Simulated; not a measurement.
## NiS2 (3R-MoS2 type) by several functionals

All numbers come from a plane-wave code. Values at 0 K without nuclear motion; spin polarisation is off, and the phase may be a hypothetical one.

The cell is NiS2 in the 3R-MoS2-type structure; cell and atoms were relaxed with r2SCAN+rVV10. It is trigonal, R3m (No. 160); conventional cell a = 3.451 Å, c = 14.752 Å, 16.91 Å³ an atom. Ni is surrounded by 6 S at 2.27 Å; S is surrounded by 1 S at 2.18 Å and 3 Ni at 2.27 Å.

```xyz
3
Lattice="1.7255 0.9962 4.9173 -1.7255 0.9962 4.9173 0.0000 -1.9925 4.9173" Properties=species:S:1:pos:R:3 pbc="T T T"
Ni    0.0000    0.0000   -0.0005
S     0.0000    0.0000    6.0078
S     0.0000    0.0000    3.8272
```

Relaxed lattice by functional, symmetry kept:
```tsv
functional	k mesh	a (Å)	c (Å)	volume (Å³/atom)
PBE-D3(BJ)	8×8×8	3.436	14.328	16.28
r2SCAN+rVV10	8×8×8	3.451	14.752	16.91
PBE-D4	8×8×8	3.436	14.344	16.29
```

On this one geometry the levels give:

| level | k mesh | gap (eV) | kind | edges | least direct gap (eV) | rough cost |
| --- | --- | --- | --- | --- | --- | --- |
| LDA | 8×8×8 | none (overlap 0.68) | – | – | – | 7 core-seconds |
| PBE | 8×8×8 | none (overlap 0.58) | – | – | – | 9 core-seconds |
| r2SCAN | 8×8×8 | none (overlap 0.47) | – | – | – | 22 core-seconds |

All runs use a smearing of 0.02 eV.
Wave cutoffs: 420 eV, 500 eV (r2SCAN).
Points off the special ones are mesh points or PBE's searched band edges, reused at the other levels.
Costs come from shared machines and give only the order; PBE's includes the band path. The runs had 2 threads of Arm Neoverse V1 (shared host).

With r2SCAN the bands overlap by 0.47 eV (counted from 1, band 15 peaks at Γ–T (0.50 of the way from Γ) and band 16 bottoms out at T–H₂ (0.40 of the way from T)): no gap.

No level opens a gap, but no hybrid is among them, and semilocal functionals can close a real gap.

Where bands overlap the cell is a metal at that level, and these k meshes limit energies, forces and stress.
